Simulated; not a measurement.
The numbers come from plane-wave PAW DFT: r2SCAN, no spin polarisation, 500 eV, 6×6×6 Γ-centred k points, fermi-dirac occupations (width 0.0179 eV). Nothing was relaxed.

Computed maps in the lattice plane spanned by a (left to right, 5.20 Å, 16 points from zero) and b (bottom to top, 5.19 Å, 16 points from zero), 90° apart, at height 0.236 along c. The fields are smooth PAW ones with compensation charges, not the true ones near nuclei.

Valence density. Digits on a logarithmic scale: 0 up to 0.03 e/Å³, each further digit a factor of 1.6, 9 from 1.3 e/Å³ up:
```
7787654333433345
5555443456665434
3333334578887543
1111124789998642
0000025798399742
0000024798599641
0000013689998531
0000002467876420
0000001245554200
2333200012221001
4665421000000013
7888642000000025
8999863100000146
9809964100000247
9969974200001257
8999864211111346
```

ELF. Ten even steps from '0' (0.00) to '9' (0.91):
```
8999861124442127
6777521478876313
1333103799999720
0000016998789850
0000027995279961
0000027996479861
0000016899999850
0000003799999720
0010000478987200
3676300025541000
8999740000000005
9999973000000048
9989985000000168
9627986100000279
9637996100000279
9889984000100158
```

Q: The cell is BeCl2. Which atoms lie within 0.2 Å of this plane, and where (fractions of a and b)?

A: Cl at (0.12, 0.10), Cl at (0.62, 0.66). The whole cell:
```
CELL_PARAMETERS angstrom
0.00000 0.00000 5.19681
5.18820 0.00000 0.00000
2.59410 4.87217 -2.59841
ATOMIC_POSITIONS crystal
Cl 0.11811 0.10320 0.23622
Cl 0.88189 0.89680 0.76378
Cl 0.38189 0.33942 0.76378
Cl 0.61811 0.66058 0.23622
Be 0.25000 0.00000 0.00000
Be 0.75000 0.00000 0.00000
```

Origin: a known structure type with other elements, at an estimated volume, so it need not be a known compound.

Run time: the run behind this (6 atoms in its input) needed 64 s of wall time on one thread (processor not recorded). The program was a development build.
